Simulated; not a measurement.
Level of theory: DFT PBE, scalar-relativistic, plane waves, PAW. Settings: cutoff 420 eV, Γ-centred meshes spaced at most about 0.3 Å⁻¹, and about 0.25 Å⁻¹ or finer for metals (2π included), Gaussian smearing. No spin polarisation.

Temperature and zero-point effects are left out.

Problem. Order these relaxed structures of Sb3Pt by energy, lowest first, with the energy over the lowest of them.
A.

```
Sb Pt
1.0
     4.55506    0.00000    0.00000
     0.00000    4.55506    0.00000
     0.00000    0.00000    4.55506
Sb Pt
3 1
Direct
  0.00000 0.50000 0.50000
  0.50000 0.00000 0.50000
  0.50000 0.50000 0.00000
  0.00000 0.00000 0.00000
```

B.

```
Sb Pt
1.0
     5.04984    0.00000    0.00000
    -2.52492    4.37329    0.00000
     0.00000    0.00000    9.15168
Sb Pt
6 2
Direct
  0.00000 0.00000 0.25000
  0.00000 0.00000 0.75000
  0.33333 0.66667 0.55413
  0.66667 0.33333 0.05413
  0.33333 0.66667 0.94587
  0.66667 0.33333 0.44587
  0.33333 0.66667 0.25000
  0.66667 0.33333 0.75000
```

C.

```
Sb Pt
1.0
     0.00000    3.60305    3.60305
     3.60305    0.00000    3.60305
     3.60305    3.60305    0.00000
Sb Pt
3 1
Direct
  0.50000 0.50000 0.50000
  0.25000 0.25000 0.25000
  0.75000 0.75000 0.75000
  0.00000 0.00000 0.00000
```

Solution. B (0 meV/atom), C (51 meV/atom), A (62 meV/atom). Forms: B P6_3/mmc; C BiF3 (D0_3) type, Fm-3m; A Cu3Au (L1_2) type, Pm-3m. Counting Sb atoms around Pt (those within 1.25 times the shortest such distance or 1.15 times the sum of covalent radii; a plus sign parts nearer from farther groups): B has Pt 5+6; C has Pt 8+6; A has Pt 12. All come from invented guesses. The lowest form computed isn't among them: it has space group P6_3/mmc (No. 194), 26.2 Å³/atom and lies 240 meV/atom below the best shown. Even the lowest of the cells shown lies +0.19 eV/atom against the elements.

For metals, differences of a few meV/atom aren't resolved. Spin–orbit coupling, which can matter for Pt and Sb, is left out. Cells relaxed within their symmetry can be saddle points. Some types were kept out of the candidates beforehand, so the set may lack a known form.
